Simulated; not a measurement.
Level of theory: DFT PBE, scalar-relativistic, plane waves, PAW. All cells share a 420 eV cutoff and Γ-centred k meshes spaced at most about 0.3 Å⁻¹ (about 0.25 or finer for metals, 2π included). No spin polarisation.

All energies are static (0 K, no zero-point motion).

Two forms of Ru₂Rh were relaxed alike.

A. Space group P4/mmm (No. 123), tetragonal, a = 2.685 Å, c = 6.157 Å. Ru is surrounded by 1 Ru at 2.29 Å, 4 Ru at 2.68 Å and 4 Rh at 2.71 Å; Rh has 4 Rh at 2.68 Å and 8 Ru at 2.71 Å.

B. Space group P6_3/mmc (No. 194), hexagonal, a = 2.724 Å, c = 12.944 Å. Around Ru lie 9 Ru at 2.61–2.72 Å and 3 Rh at 2.70 Å; Rh has 6 Ru at 2.70 Å and 6 Rh at 2.72 Å.

**Question.** Which form is favoured at zero pressure, and by what margin per atom?

**Answer.** B is lower, by 0.37 eV/atom. A has space group P4/mmm (No. 123), 14.8 Å³/atom and no gap on its mesh; B has Ru and Rh ordered on hcp sites, space group P6_3/mmc (No. 194), 13.9 Å³/atom and no gap. Counting all near atoms (those within 1.25 times the shortest distance at each site; a plus sign parts nearer from farther groups), A has Ru 1+8, Rh 12 and B has Ru 12, Rh 12. The denser one is the lower, and pressure would at first widen the difference. Both come from invented guesses.

Cells relaxed within their symmetry can be saddle points.
